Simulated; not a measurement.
LaAs in the CsCl-type structure, explained

The computed numbers are results of r²SCAN, scalar-relativistic (no spin polarisation) in a plane-wave PAW code at 500 eV, 10×10×10 k-mesh, Gaussian smearing of 0.05 eV; PAW files: the program's generated set soft_2.

This is a trial structure; measured cells of the compound in the Crystallography Open Database are in space group Fm-3m (rock salt).

The relaxed structure (symmetry read at 0.01 Å). Symmetry: Pm-3m, No. 221, cubic system. The conventional cell has a = 3.743 Å, b = 3.743 Å, c = 3.743 Å, α = 90.00°, β = 90.00°, γ = 90.00°. Around La (site symmetry m-3m) lie 8 As at 3.24 Å. Around As (site symmetry m-3m) lie 8 La at 3.24 Å. (Shells end 15 % past the nearest neighbour.)

Results at this level of theory:

- Volume: 26.22 Å³/atom
- Band gap: zero (metallic)
- Density of states at the Fermi level: 0.23 states/(eV·atom)
- Bader charges: La 1.57; As -1.57 e
- f electrons (orthogonalised atomic orbitals): La 0.25
- Bulk modulus (Birch–Murnaghan): 71 GPa
- Pressure derivative B0′: 4.2

Task: Should it be a metal or an insulator?

Result: Formal charges La³⁺, As³⁻ balance and leave closed shells on every ion, yet the run finds no gap: the anions' valence bands overlap the cations' empty bands by 0.5 eV on the mesh. A better functional would shrink the overlap, but with one this large it would likely leave a semimetal or metal.

Bader charges against formal ones: La +1.57 (+3), As −1.57 (−3). The cations give up 52 % of the formal charge; Bader charges stay under formal ones because the anions' density reaches into the cations' basins, the more so the higher the formal charge and the softer the anion.

Task: How stiff is it, in energy terms?

Result: B0·V0 = 70.9 GPa × 26.22 Å³ = 11.60 eV/atom sets the scale: near the minimum ΔE ≈ ½ B0 V0 x², with x = V/V0 − 1, and a pressure of 0.7 GPa squeezes the volume by about 1 %. At the ends of the curve: x = −4.0 % predicts 9.2 meV/atom and the run gives 9.9; x = +7.0 % predicts 28.5 meV/atom and the run gives 25.4. The lopsidedness is anharmonic: atoms resist being pushed together more than being pulled apart.

No spin–orbit coupling, a notable omission for heavy elements. A displaced or strained copy of the relaxed cell lay 0.5 meV/atom lower, so on this mesh the structure isn't a minimum; in a metal a finer mesh can change so small a difference.

Run times: 7 of the runs behind this (r2SCAN single point; inputs of 2 atoms) needed 4.4 to 17 s of wall time each (median 4.7 s), on 2 threads of Arm Neoverse V1. Launch command: `dft run input.yaml --threads 2 --pin off --max-ram 2662MiB --backend cpu --events-out ev --progress --plain --runs-dir out`. The hosts were shared with other jobs. The program was a development build.
